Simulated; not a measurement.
# P2Ru: band gap under strain

Aim: follow the gap of P2Ru built on the database structure prototype through these states: +2.2 % equal strain in all directions. The table at the end shows which levels were run.

Code: an electronic-structure code. PAW datasets, plane waves. No spin polarisation and no zero-point or thermal motion.

## 1. The structure to begin with

The unstrained cell was relaxed with r2SCAN; in each strained cell the atoms were relaxed again with r2SCAN. Names of k-points are those of the unstrained zone, where strain can split equivalent points. First state: +2.2 % equal strain in all directions.

Space group Pnnm (No. 58), orthorhombic; a = 5.231 Å, b = 6.034 Å, c = 2.961 Å in the conventional setting, 15.57 Å³ an atom. P has 1 P at 2.30 Å and 3 Ru at 2.42 Å; Ru has 6 P at 2.42 Å.

Structure file:

```xyz
6
Lattice="5.2309 0.0000 0.0000 0.0000 6.0340 0.0000 0.0000 0.0000 2.9607" Properties=species:S:1:pos:R:3 pbc="T T T"
P     1.7544    5.2751    1.4803
P     3.4765    0.7588    1.4803
P     0.8610    2.2582    0.0000
P     4.3698    3.7758    0.0000
Ru    2.6154    3.0170    1.4803
Ru    0.0000    0.0000    0.0000
```

From earlier runs on the unstrained cell: PBE 0.48 eV, r2SCAN 0.62 eV, HSE06 1.06 eV; a = 5.117 Å, b = 5.902 Å, c = 2.896 Å.

## 2. +2.2 % equal strain in all directions: PBE

File input.yaml:

```yaml
crystal:
  lattice:
    - [5.2308503323, 0.0, 0.0]
    - [0.0, 6.0339634552, 0.0]
    - [0.0, 0.0, 2.9606633308]
  atoms:
    - { symbol: P, position: [0.3353910836, 0.8742401328, 0.5] }
    - { symbol: P, position: [0.6646089164, 0.1257598672, 0.5] }
    - { symbol: P, position: [0.1646089164, 0.3742401328, 0.0] }
    - { symbol: P, position: [0.8353910836, 0.6257598672, 0.0] }
    - { symbol: Ru, position: [0.5, 0.5, 0.5] }
    - { symbol: Ru, position: [0.0, 0.0, 0.0] }
kpoints:
  mp_grid: { grid: [6, 4, 8] }
  band_path:
    path:
      - [0.0, 0.0, 0.0]
      - [0.5, 0.0, 0.0]
      - [0.5, 0.5, 0.0]
      - [0.0, 0.5, 0.0]
      - [0.0, 0.0, 0.5]
      - [0.5, 0.0, 0.5]
      - [0.5, 0.5, 0.5]
      - [0.0, 0.5, 0.5]
      - [0.0, 0.25, 0.25]
      - [-0.5, -0.5, 0.143229]
      - [0.0, 0.0, 0.223958]
    npoints: 1
hamiltonian:
  xc: pbe
scf:
  occupations: { method: fermi_dirac, width: 0.02 }
  n_extra_bands: 5
output:
  forces: true
  stress: true
  eigenvalues: true
```

On the command line:

```sh
$ dft run input.yaml --threads 4 --pin off --max-ram 4608MiB --backend cpu --events-out ev --progress --plain --runs-dir out
```

Further steps of the session: +2.2 % equal strain in all directions: r2SCAN; +2.2 % equal strain in all directions: HSE06.

Q: Predict the outcome of this session.

As calculated:

Least gap in eV (negative: overlap), with the change from the unstrained cell in brackets:

```
                                state  volume change (%)           PBE        r2SCAN         HSE06
+2.2 % equal strain in all directions               +6.8  0.50 (+0.02)  0.64 (+0.02)  1.08 (+0.02)
```

The HSE06 gap hardly moves: by 0.019 eV at most. PBE and HSE06 differ by 0.58 eV on the unstrained gap, and by at most 0.01 eV on its change.

Wall time of the runs with 6 atoms in the input: PBE single point (2 runs), 1.8 s each; r2SCAN single point (2 runs), 3.5 to 4.7 s each; HSE06 single point (2 runs), 72 to 77 s each. They ran on 4 threads of Intel Xeon 6975P-C (Granite Rapids). This isn't a like-for-like benchmark. The hosts were shared, so the times are rough. The program was a development build.
